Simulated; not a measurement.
The calculation used DFT PBE, scalar-relativistic, plane waves, PAW. All cells share a 420 eV cutoff and Γ-centred k meshes spaced about 0.3 Å⁻¹ or finer (0.25 for metals, 2π included). Collinear spin where magnetic atoms keep a moment.

All energies are static (0 K, no zero-point motion).

Two forms of Ti₄As₂Se were relaxed alike.

A. (no moments)

Space group R-3m:H (No. 166). a = 3.587 Å, b = 3.587 Å, c = 34.117 Å, α = 90.00°, β = 90.00°, γ = 120.00°
| atom | site | symmetry | x | y | z |
| --- | --- | --- | --- | --- | --- |
| Ti | 6c | 3m | 0.0000 | 0.0000 | 0.7160 |
| Ti | 6c | 3m | 0.3333 | 0.6667 | 0.8007 |
| As | 6c | 3m | 0.6667 | 0.3333 | 0.7593 |
| Se | 3a | -3m | 0.0000 | 0.0000 | 0.0000 |

B. (no moments)

Space group I-42d (No. 122). a = 7.704 Å, b = 7.704 Å, c = 7.707 Å, α = 90.00°, β = 90.00°, γ = 90.00°
| atom | site | symmetry | x | y | z |
| --- | --- | --- | --- | --- | --- |
| Ti | 16e | 1 | 0.4219 | 0.1704 | 0.4491 |
| As | 8d | .2. | 0.2500 | 0.6270 | 0.8750 |
| Se | 4a | -4.. | 0.0000 | 0.5000 | 0.2500 |

Question: Which form is favoured at zero pressure, and by what margin per atom?

Answer: B is lower, by 208 meV/atom. A has space group R-3m (No. 166), 18.1 Å³/atom and no gap on its mesh; B has space group I-42d (No. 122), 16.3 Å³/atom and no gap. Counting As or Se atoms around Ti (for each partner element, those within 1.25 times its shortest distance or 1.15 times the sum of covalent radii, where it is the nearest in units of that sum or under 1.3; a slash parts the counts of unlike sites), A has Ti 3/6 and B has Ti 6. The denser one is the lower, and pressure would at first widen the difference. In A, Ti on its first site has 3 As at 2.55 Å and 3 Se at 2.67 Å; around As lie 6 Ti at 2.51–2.55 Å; around Se lie 6 Ti at 2.67 Å; 1 more site not described. In B, Ti is surrounded by 4 As at 2.60–2.72 Å, 2 Se at 2.64–2.73 Å and 3 Ti at 2.88–2.98 Å; around As lie 8 Ti at 2.60–2.72 Å; Se has 8 Ti at 2.64–2.73 Å. Both come from trial cells of a structure search.

Trial moments fell under 0.15 μB along the way in R-3m and I-42d; another start might hold them. Cells relaxed within their symmetry can be saddle points.

Timing: 4 of the runs behind this (PBE cell relaxation; inputs of 7 to 14 atoms) took 6.3 to 32 min of wall time each, on one thread of Intel Xeon at 2.5 GHz (Skylake/Cascade Lake). Launch command: `dft run input.yaml --threads 1 --pin off --max-ram 2560MiB --backend cpu --events-out ev --progress --plain --runs-dir out`. The hosts were shared with other jobs. The program was a development build.
